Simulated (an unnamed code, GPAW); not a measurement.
## Ballistic transport through benzoquinonedithiol between two Au chains, from relaxation to T(E)

How well does benzoquinonedithiol between two Au chains conduct once its atoms have relaxed, and how much do cheaper levels lose?

Program: GPAW 26.7.0 and the unnamed code. Level of theory: unnamed-code plane waves; relaxation of the junction with the lead ends held; PAW set soft_1, in the first sound run; inputs show where later runs differ. Results are calculated unless marked as measured.

**1. Starting point**

The cell holds 24 atoms: 12 Au, 2 S, 2 H, 6 C and 2 O. Cell: a = 11.831 Å, b = 9.000 Å, c = 37.940 Å, α = 90.0°, β = 90.0°, γ = 90.0°. Regions: left lead, 6 atoms (6 Au); channel, 12 atoms (2 S, 2 H, 6 C and 2 O); right lead, 6 atoms (6 Au). Vacuum lies along a and b. The structure is stacked along c, and the current runs across the ab planes.

**2. Relaxation**

Transmission follows bond lengths closely, so the atoms between the held lead ends are relaxed first, from a slightly shaken start that lets symmetry break.

The input, input.yaml:

```yaml
crystal:
  lattice:
    - [11.8306257858, 0.0, 0.0]
    - [0.0, 9.0, 0.0]
    - [0.0, 0.0, 37.9400066722]
  atoms:
    - { symbol: Au, position: [0.5, 0.5, 0.0342646223] }
    - { symbol: Au, position: [0.5, 0.5, 0.102793867] }
    - { symbol: Au, position: [0.5, 0.5, 0.1713231117] }
    - { symbol: Au, position: [0.5, 0.5, 0.2398523563] }
    - { symbol: Au, position: [0.5034252135, 0.5011436353, 0.307461999] }
    - { symbol: Au, position: [0.4995255894, 0.4988684513, 0.376730817] }
    - { symbol: S, position: [0.3790010278, 0.4957355395, 0.4264309934] }
    - { symbol: H, position: [0.6121407509, 0.4993706909, 0.4451926556] }
    - { symbol: C, position: [0.4498588102, 0.4976955604, 0.4670639561] }
    - { symbol: C, position: [0.561886692, 0.4968174906, 0.4676066744] }
    - { symbol: C, position: [0.3761841465, 0.5014464052, 0.4973494629] }
    - { symbol: O, position: [0.2759281503, 0.4940975602, 0.4994655521] }
    - { symbol: O, position: [0.7259794684, 0.5045207554, 0.500839819] }
    - { symbol: C, position: [0.6163974726, 0.4954338865, 0.5013977081] }
    - { symbol: C, position: [0.4440202408, 0.5019054532, 0.5334642794] }
    - { symbol: C, position: [0.5495984842, 0.4982274874, 0.5340714616] }
    - { symbol: H, position: [0.3879644978, 0.4981169999, 0.5552786564] }
    - { symbol: S, position: [0.6266229613, 0.497090932, 0.5743074278] }
    - { symbol: Au, position: [0.4965907369, 0.4992142275, 0.6237450026] }
    - { symbol: Au, position: [0.5030240432, 0.4953609332, 0.6896216341] }
    - { symbol: Au, position: [0.5, 0.5, 0.7601476437] }
    - { symbol: Au, position: [0.5, 0.5, 0.8286768883] }
    - { symbol: Au, position: [0.5, 0.5, 0.897206133] }
    - { symbol: Au, position: [0.5, 0.5, 0.9657353777] }
kpoints:
  mp_grid: { grid: [1, 1, 2] }
hamiltonian:
  xc: pbe
  pseudopotentials: { kind: paw, paw: { folder: soft_1 } }
scf:
  occupations: { method: fermi_dirac, width: 0.1 }
relax:
  f_tol: 0.03
  max_steps: 80
  constraints: [{ sites: [0, 1, 2, 3, 20, 21, 22, 23] }]
```

Launch:

```
dft run input.yaml --threads 4 --pin off --max-ram 8192MiB --backend cpu --events-out ev --progress --plain --runs-dir out
```

Numbers of over 12 decimals in the logs are rounded to 6 here.

Log:

```text
Engine: dft, x86_64-unknown-linux-gnu
Pseudopotentials: kind: paw
Pseudopotential: Au, paw, valence charge 19, recommended cutoff 420 eV (normal), soft_1/Au.paw
Pseudopotential: S, paw, valence charge 6, recommended cutoff 420 eV (normal), soft_1/S.paw
Pseudopotential: H, paw, valence charge 1, recommended cutoff 420 eV (normal), soft_1/H.paw
Pseudopotential: C, paw, valence charge 4, recommended cutoff 420 eV (normal), soft_1/C.paw
Pseudopotential: O, paw, valence charge 6, recommended cutoff 420 eV (normal), soft_1/O.paw
Functional definition: PBE
  parameter kappa = 0.804
  parameter beta = 0.066725
  exchange = pbe_x(kappa = kappa, mu = beta*pi^2/3)
  correlation = pbe_c(beta = beta)
Crystal: 24 atoms, lattice volume = 4039.686 Å³
Basis set: ecut = 420 eV, 78867 PW (Γ), exchange–correlation on 160×128×512 points (8 copies of the dense FFT grid, shifted against one another)
Bands: 167, of which v1, the nominal top of the filled ones, is band 139 counted from 1 (138 counted from 0)
Symmetry: 1 space group operations
Space group: P1 (ITA 1), of the structure as read, at distance tolerance 1.6e-4 Å
k-points: 2
Non-local potential: Au, projectors of the file, l = 0: 3, l = 1: 2, l = 2: 2, l = 3: 1
Non-local potential: S, projectors of the file, l = 0: 2, l = 1: 2, l = 2: 1
Non-local potential: H, projectors of the file, l = 0: 2, l = 1: 1
Non-local potential: C, projectors of the file, l = 0: 2, l = 1: 2, l = 2: 1
Non-local potential: O, projectors of the file, l = 0: 2, l = 1: 2, l = 2: 1
PAW form: soft (Blöchl's): semilocal exchange-correlation on the pseudo side does not see the compensation charge
PAW one-centre angular grid: Au, 590 points (default); XC on 64 Gauss nodes
PAW one-centre angular grid: S, 110 points (default); XC on 64 Gauss nodes
PAW one-centre angular grid: H, 110 points (default); XC on 64 Gauss nodes
PAW one-centre angular grid: C, 110 points (default); XC on 64 Gauss nodes
PAW one-centre angular grid: O, 110 points (default); XC on 64 Gauss nodes
Initial density: superposition of atomic densities (neutral atoms: chi_scale 0, normalization atom)
Initial wavefunctions: pseudopotential atomic-orbital guess
Functional: x = pbe(κ = 0.804, μ = 0.219515), c = pbe(β = 0.066725)
SCF iter   1: F=—  HF=-162281.209057 eV  |F-HF|=—  |Δ(HF+E_count)|=         —  Δρ=3.12e-2  dr2=8.81e1  ethr=3.10e-3  ⟨swp⟩=8.0  Hψ=1623  notcnv=0  defer=12
preconditioner: auto → LDOS  [metal: Δε(μ)=0.057 eV  Ē_g=6.672 eV  σ=0.100 eV  W_gap=0.14  n_scr=362 (ndim 8)  ℏωp=7.7 eV  f_vac=0.804  D(μ)=27.33/eV (n_scr^D=98)  β→1.0]
SCF iter   2: F=—  HF=-162307.643394 eV  |F-HF|=—  |Δ(HF+E_count)|=    2.64e1  Δρ=6.38e-2  dr2=4.56e2  ethr=3.10e-3  ⟨swp⟩=5.5  Hψ=870  notcnv=0  defer=27  recentre
SCF iter   3: F=—  HF=-162272.106114 eV  |F-HF|=—  |Δ(HF+E_count)|=    3.55e1  Δρ=1.67e-2  dr2=1.97e1  ethr=3.10e-3  ⟨swp⟩=4.0  Hψ=842  notcnv=0  defer=18
SCF iter   4: F=—  HF=-162268.995580 eV  |F-HF|=—  |Δ(HF+E_count)|=    3.11e0  Δρ=6.42e-3  dr2=2.94e0  ethr=3.10e-3  ⟨swp⟩=3.0  Hψ=613  notcnv=0  defer=25
SCF iter   5: F=—  HF=-162268.554782 eV  |F-HF|=—  |Δ(HF+E_count)|=   4.41e-1  Δρ=3.15e-3  dr2=5.67e-1  ethr=1.06e-3  ⟨swp⟩=3.0  Hψ=680  notcnv=0  defer=27
SCF iter   6: F=—  HF=-162268.474022 eV  |F-HF|=—  |Δ(HF+E_count)|=   8.08e-2  Δρ=2.02e-3  dr2=6.20e-1  ethr=2.04e-4  ⟨swp⟩=3.5  Hψ=905  notcnv=0  defer=28
SCF iter   7: F=—  HF=-162268.441863 eV  |F-HF|=—  |Δ(HF+E_count)|=   3.22e-2  Δρ=6.99e-4  dr2=7.34e-2  ethr=2.04e-4  ⟨swp⟩=1.5  Hψ=307  notcnv=0  defer=28
SCF iter   8: F=—  HF=-162268.441649 eV  |F-HF|=—  |Δ(HF+E_count)|=   2.15e-4  Δρ=3.50e-4  dr2=9.72e-3  ethr=2.64e-5  ⟨swp⟩=2.0  Hψ=320  notcnv=0  defer=28
SCF iter   9: F=—  HF=-162268.443022 eV  |F-HF|=—  |Δ(HF+E_count)|=   1.37e-3  Δρ=1.96e-4  dr2=3.22e-3  ethr=3.50e-6  ⟨swp⟩=2.0  Hψ=518  notcnv=0  defer=28
SCF iter  10: F=—  HF=-162268.442933 eV  |F-HF|=—  |Δ(HF+E_count)|=   8.86e-5  Δρ=7.64e-5  dr2=4.22e-4  ethr=1.16e-6  ⟨swp⟩=2.5  Hψ=515  notcnv=0  defer=28
SCF iter  11: F=—  HF=-162268.443096 eV  |F-HF|=—  |Δ(HF+E_count)|=   1.63e-4  Δρ=4.62e-5  dr2=1.71e-4  ethr=1.52e-7  ⟨swp⟩=2.0  Hψ=490  notcnv=0  defer=28
SCF iter  12: F=—  HF=-162268.443096 eV  |F-HF|=—  |Δ(HF+E_count)|=   1.37e-7  Δρ=2.17e-5  dr2=3.66e-5  ethr=6.14e-8  ⟨swp⟩=2.5  Hψ=484  notcnv=0  defer=28
SCF iter  13: F=-162268.443110 eV  HF=-162268.443108 eV  |F-HF|=2.19e-6  |Δ(HF+E_count)|=   1.22e-5  Δρ=9.40e-6  dr2=7.17e-6  ethr=8.09e-9  ⟨swp⟩=4.0  Hψ=1028  notcnv=0
SCF 1 converged in 13 iterations: F = -162268.443110 eV  dr2 = 7.17e-6
  greatest PAW one-centre occupation: 1.000 electrons in one spin orbital (limit 2), on the Au atom at site 5 (counted from 0), in its partial waves of l = 0
relax step   1: F+E_penalty+E_count = -162268.44311019 eV  Δ(F+E_penalty+E_count) = +0.000e0 eV  max|allowed force component| = 7.123e0 eV/Å  Δτ_max = 0.0000 Å  (13 SCF iters, dr2 threshold 2.25e-5 eV, accepted)
Initial density: handed on by an earlier stage of this run
Initial wavefunctions: those handed on with the density
iter 1 solved again at ethr=6.24e-4 eV; its pass at ethr=3.10e-3 eV (dr2=1.73e0 eV) is discarded
SCF iter   1: F=—  HF=-162269.699208 eV  |F-HF|=—  |Δ(HF+E_count)|=         —  Δρ=4.67e-3  dr2=1.54e0  ethr=6.24e-4  ⟨swp⟩=1.0  Hψ=1134  notcnv=0  defer=30
preconditioner: auto → LDOS  [metal: Δε(μ)=0.115 eV  Ē_g=7.013 eV  σ=0.100 eV  W_gap=0.26  n_scr=362 (ndim 8)  ℏωp=7.8 eV  f_vac=0.812  D(μ)=15.28/eV (n_scr^D=32)  β→1.0]
SCF iter   2: F=—  HF=-162269.601755 eV  |F-HF|=—  |Δ(HF+E_count)|=   9.75e-2  Δρ=1.96e-3  dr2=2.32e-1  ethr=5.55e-4  ⟨swp⟩=2.0  Hψ=508  notcnv=0  defer=30
SCF iter   3: F=—  HF=-162269.575796 eV  |F-HF|=—  |Δ(HF+E_count)|=   2.60e-2  Δρ=9.54e-4  dr2=9.33e-2  ethr=8.34e-5  ⟨swp⟩=2.0  Hψ=666  notcnv=0  defer=30
SCF iter   4: F=—  HF=-162269.558675 eV  |F-HF|=—  |Δ(HF+E_count)|=   1.71e-2  Δρ=2.69e-4  dr2=5.03e-3  ethr=3.35e-5  ⟨swp⟩=2.0  Hψ=455  notcnv=0  defer=30
SCF iter   5: F=—  HF=-162269.558227 eV  |F-HF|=—  |Δ(HF+E_count)|=   4.48e-4  Δρ=1.20e-4  dr2=1.23e-3  ethr=1.81e-6  ⟨swp⟩=2.0  Hψ=528  notcnv=0  defer=30
SCF iter   6: F=—  HF=-162269.558495 eV  |F-HF|=—  |Δ(HF+E_count)|=   2.67e-4  Δρ=6.28e-5  dr2=2.89e-4  ethr=4.42e-7  ⟨swp⟩=2.0  Hψ=445  notcnv=0  defer=30
SCF iter   7: F=—  HF=-162269.558614 eV  |F-HF|=—  |Δ(HF+E_count)|=   1.19e-4  Δρ=3.17e-5  dr2=8.97e-5  ethr=1.04e-7  ⟨swp⟩=2.0  Hψ=474  notcnv=0  defer=30
SCF iter   8: F=-162269.558612 eV  HF=-162269.558619 eV  |F-HF|=6.90e-6  |Δ(HF+E_count)|=   5.59e-6  Δρ=1.66e-5  dr2=2.53e-5  ethr=3.23e-8  ⟨swp⟩=4.0  Hψ=1054  notcnv=0
[...]
relax step   8: F+E_penalty+E_count = -162270.21941608 eV  Δ(F+E_penalty+E_count) = -8.295e-3 eV  max|allowed force component| = 1.528e-1 eV/Å  Δτ_max = 0.1951 Å  (11 SCF iters, accepted)
relax step   9: F+E_penalty+E_count = -162270.22546606 eV  Δ(F+E_penalty+E_count) = -6.050e-3 eV  max|allowed force component| = 1.205e-1 eV/Å  Δτ_max = 0.0736 Å  (7 SCF iters, dr2 threshold 1.46e-6 eV, accepted)
relax step  10: F+E_penalty+E_count = -162270.23731279 eV  Δ(F+E_penalty+E_count) = -1.185e-2 eV  max|allowed force component| = 6.562e-2 eV/Å  Δτ_max = 0.1950 Å  (7 SCF iters, dr2 threshold 9.04e-6 eV, accepted)
relax step  11: F+E_penalty+E_count = -162270.24790507 eV  Δ(F+E_penalty+E_count) = -1.059e-2 eV  max|allowed force component| = 7.689e-2 eV/Å  Δτ_max = 0.1950 Å  (9 SCF iters, dr2 threshold 1.28e-6 eV, accepted)
relax step  12: F+E_penalty+E_count = -162270.25659488 eV  Δ(F+E_penalty+E_count) = -8.690e-3 eV  max|allowed force component| = 7.976e-2 eV/Å  Δτ_max = 0.1950 Å  (8 SCF iters, dr2 threshold 1.75e-6 eV, accepted)
relax step  13: F+E_penalty+E_count = -162270.26399538 eV  Δ(F+E_penalty+E_count) = -7.400e-3 eV  max|allowed force component| = 1.001e-1 eV/Å  Δτ_max = 0.1954 Å  (7 SCF iters, dr2 threshold 6.36e-6 eV, accepted)
relax step  14: F+E_penalty+E_count = -162270.27074407 eV  Δ(F+E_penalty+E_count) = -6.749e-3 eV  max|allowed force component| = 6.670e-2 eV/Å  Δτ_max = 0.1529 Å  (6 SCF iters, dr2 threshold 1.00e-5 eV, accepted)
relax step  15: F+E_penalty+E_count = -162270.27484454 eV  Δ(F+E_penalty+E_count) = -4.100e-3 eV  max|allowed force component| = 7.049e-2 eV/Å  Δτ_max = 0.1531 Å  (8 SCF iters, dr2 threshold 1.98e-6 eV, accepted)
relax step  16: F+E_penalty+E_count = -162270.27615733 eV  Δ(F+E_penalty+E_count) = -1.313e-3 eV  max|allowed force component| = 6.106e-2 eV/Å  Δτ_max = 0.1443 Å  (7 SCF iters, dr2 threshold 2.21e-6 eV, accepted)
relax step  17: F+E_penalty+E_count = -162270.27698896 eV  Δ(F+E_penalty+E_count) = -8.316e-4 eV  max|allowed force component| = 4.037e-2 eV/Å  Δτ_max = 0.0251 Å  (5 SCF iters, dr2 threshold 2.80e-6 eV, accepted)
relax step  18: F+E_penalty+E_count = -162270.27725627 eV  Δ(F+E_penalty+E_count) = -2.673e-4 eV  max|allowed force component| = 3.215e-2 eV/Å  Δτ_max = 0.0389 Å  (7 SCF iters, accepted)
SCF iter   1: F=—  HF=-162270.277177 eV  |F-HF|=—  |Δ(HF+E_count)|=         —  Δρ=3.43e-4  dr2=3.06e-3  ethr=1.04e-5  ⟨swp⟩=2.5  Hψ=641  notcnv=0  defer=34
preconditioner: auto → LDOS  [metal: Δε(μ)=0.045 eV  Ē_g=7.088 eV  σ=0.100 eV  W_gap=0.11  n_scr=362 (ndim 8)  ℏωp=7.8 eV  f_vac=0.812  D(μ)=15.65/eV (n_scr^D=34)  β→1.0]
SCF iter   2: F=—  HF=-162270.277449 eV  |F-HF|=—  |Δ(HF+E_count)|=   2.71e-4  Δρ=2.09e-4  dr2=3.45e-3  ethr=1.10e-6  ⟨swp⟩=3.0  Hψ=632  notcnv=0  defer=34
SCF iter   3: F=—  HF=-162270.276537 eV  |F-HF|=—  |Δ(HF+E_count)|=   9.11e-4  Δρ=3.91e-5  dr2=8.69e-5  ethr=1.10e-6  ⟨swp⟩=2.0  Hψ=542  notcnv=0  defer=34
SCF iter   4: F=—  HF=-162270.277354 eV  |F-HF|=—  |Δ(HF+E_count)|=   8.17e-4  Δρ=1.15e-5  dr2=7.53e-6  ethr=3.13e-8  ⟨swp⟩=3.0  Hψ=551  notcnv=0  defer=34
SCF iter   5: F=—  HF=-162270.277355 eV  |F-HF|=—  |Δ(HF+E_count)|=   8.94e-7  Δρ=2.90e-6  dr2=3.92e-7  ethr=2.71e-9  ⟨swp⟩=2.5  Hψ=549  notcnv=0  defer=34
SCF iter   6: F=—  HF=-162270.277356 eV  |F-HF|=—  |Δ(HF+E_count)|=   1.10e-6  Δρ=1.21e-6  dr2=1.05e-7  ethr=3.60e-11  ⟨swp⟩=5.0  Hψ=1216  notcnv=0
SCF iter   7: F=-162270.277357 eV  HF=-162270.277357 eV  |F-HF|=4.00e-8  |Δ(HF+E_count)|=   3.61e-7  Δρ=5.94e-7  dr2=3.48e-8  ethr=3.60e-11  ⟨swp⟩=4.0  Hψ=1046  notcnv=0
SCF 19 converged in 7 iterations: F = -162270.277357 eV  dr2 = 3.48e-8
relax step  19: F+E_penalty+E_count = -162270.27735680 eV  Δ(F+E_penalty+E_count) = -1.005e-4 eV  max|allowed force component| = 1.622e-2 eV/Å  Δτ_max = 0.0256 Å  (7 SCF iters, accepted)
SCF converged after 7 iterations
Free energy (F): -162270.277357 eV
Harris-Foulkes:  -162270.277357 eV  (|F-HF|=4.00e-8)
Internal energy: -162269.730256 eV  (E = F + TS)
E sigma→0 (E₀):  -162270.003806 eV
Entropy (-TS):   -0.547101 eV (-22.796 meV/atom)
Fermi energy:    -4.691948 eV
--- Per-component energies (eV) ---
  E_band       = -8297.477652
  E_kinetic    = 8033.997691
  E_local      = -91649.892094  (includes V_loc(G=0)·N_el)
  E_nonlocal   = 1499.816650
  E_hartree    = 41281.979274
  E_xc         = -3171.681042
  E_vxc        = -3807.573219  (∫ρ·V_xc dr)
  E_paw        = -118936.909926  (= ΣΔE_a)
  E_vpaw       = -4937.801968  (= ΣTr[D̂ρ^β])
  E_aug_tail   = 0.019197  (compensation charges beyond the density's cutoff)
  E_ewald      = 672.939994
  E_smearing   = -0.547101  (= −TS)
  E_closure    = 0.000000  (closes the sum)
  Σ components = -162270.277357   (vs F -162270.277357, Δ=0.00e0)
--- Forces (eV/Å), atoms counted from 1 ---
  atom   1  Au    -0.00273782    -0.01151723     0.08819772
  atom   2  Au    -0.00032340    -0.01205133    -0.11318683
  atom   3  Au     0.02756485     0.09531131     0.12041491
  atom   4  Au    -0.02977624    -0.08955664     0.42131533
  atom   5  Au     0.00072449     0.00158814     0.00004274
  atom   6  Au    -0.00069106    -0.00265580     0.00343599
  atom   7  S      0.00062168     0.00176981    -0.00370740
  atom   8  H     -0.00304811    -0.00046021     0.00269305
  atom   9  C     -0.00558434    -0.00163977     0.00967536
  atom  10  C      0.00527792    -0.00007069    -0.00764712
  atom  11  C      0.00593028     0.00557009    -0.01622004
  atom  12  O     -0.00079413    -0.00516430     0.00332559
  atom  13  O      0.00076427     0.00384353    -0.00239763
  atom  14  C     -0.00353165    -0.00274356     0.01223862
  atom  15  C     -0.00112949     0.00067995     0.01539308
  atom  16  C     -0.00282233    -0.00057129    -0.01157107
  atom  17  H      0.00060640     0.00077100    -0.00543767
  atom  18  S      0.00509971    -0.00001298     0.00382614
  atom  19  Au     0.00067111     0.00100616    -0.00616854
  atom  20  Au    -0.00013025    -0.00079921     0.00258196
  atom  21  Au     0.03227759     0.08685250    -0.42035726
  atom  22  Au    -0.03355083    -0.09358255    -0.12196856
  atom  23  Au     0.00100403     0.01226189     0.11388534
  atom  24  Au     0.00357116     0.01119108    -0.08837005
  max |Σ_I F_I| component: 1.99e-5 eV/Å
--- Relaxed structure (19 steps of the walk, 19 accepted, 0 SCFs on fresh bases) ---
  F+E_penalty+E_count = -162270.27735680 eV   max|allowed force component| = 1.622e-2 eV/Å
  atoms:
    - { symbol: Au, position: [0.500000, 0.5, 0.034265] }
    - { symbol: Au, position: [0.500000, 0.5, 0.102794] }
    - { symbol: Au, position: [0.500000, 0.5, 0.171323] }
    - { symbol: Au, position: [0.500000, 0.5, 0.239852] }
    - { symbol: Au, position: [0.516358, 0.593298, 0.306060] }
    - { symbol: Au, position: [0.474295, 0.497468, 0.370212] }
    - { symbol: S, position: [0.385398, 0.482545, 0.423538] }
    - { symbol: H, position: [0.632401, 0.517970, 0.448285] }
    - { symbol: C, position: [0.457711, 0.494252, 0.463258] }
    - { symbol: C, position: [0.571070, 0.509081, 0.469656] }
    - { symbol: C, position: [0.378307, 0.485401, 0.494813] }
    - { symbol: O, position: [0.275625, 0.474631, 0.490661] }
    - { symbol: O, position: [0.722586, 0.525018, 0.509398] }
    - { symbol: C, position: [0.619911, 0.514106, 0.505251] }
    - { symbol: C, position: [0.427159, 0.490364, 0.530401] }
    - { symbol: C, position: [0.540526, 0.505203, 0.536802] }
    - { symbol: H, position: [0.365886, 0.481445, 0.551789] }
    - { symbol: S, position: [0.612775, 0.516710, 0.576530] }
    - { symbol: Au, position: [0.523976, 0.502265, 0.629879] }
    - { symbol: Au, position: [0.479834, 0.407597, 0.693969] }
    - { symbol: Au, position: [0.500000, 0.5, 0.760148] }
    - { symbol: Au, position: [0.500000, 0.5, 0.828677] }
    - { symbol: Au, position: [0.500000, 0.5, 0.897206] }
    - { symbol: Au, position: [0.500000, 0.5, 0.965735] }
```

Wall time 5.2 min (4 threads of AMD EPYC 7B13 (Zen 3), shared host); peak memory 6 GiB.

Relaxation path:

```tsv
step	energy less that of the first step (eV)	largest force component (eV/Å)
1	0.0000	7.1225
2	-1.1155	2.6056
3	-1.4579	0.9871
4	-1.6098	0.5211
5	-1.7019	0.3975
6	-1.7533	0.1880
7	-1.7680	0.0344
8	-1.7763	0.1528
9	-1.7824	0.1205
10	-1.7942	0.0656
11	-1.8048	0.0769
12	-1.8135	0.0798
13	-1.8209	0.1001
14	-1.8276	0.0667
15	-1.8317	0.0705
16	-1.8330	0.0611
17	-1.8339	0.0404
18	-1.8341	0.0321
19	-1.8342	0.0162
```

The atoms that moved most (Å):

```tsv
atom	dx	dy	dz	length
Au20	-0.274	-0.790	0.165	0.852
Au5	0.153	0.829	-0.053	0.845
Au19	0.324	0.027	0.233	0.400
Au6	-0.298	-0.013	-0.247	0.388
O12	-0.004	-0.175	-0.334	0.377
O13	-0.040	0.184	0.325	0.376
H17	-0.261	-0.150	-0.132	0.329
H8	0.240	0.167	0.117	0.315
```

Numbers from this step:

```yaml
free_energy: -162270.2774 eV
smearing_term_ts: 0.5471 eV
symmetry_operations: 1
```

The relaxation lowered the energy of the cell by 1.83 eV.

(Continued in part 2 of 4.)

[Logs are printed without paths, hosts, clocks, repeated set-up lines and the standing remarks that a program may print on its own settings, such as how far it seeks lower states.]

[Hosts, paths, dates, database ids (printed as entryN), source tags and the programs' standing remarks are cut or masked in the printed files.]
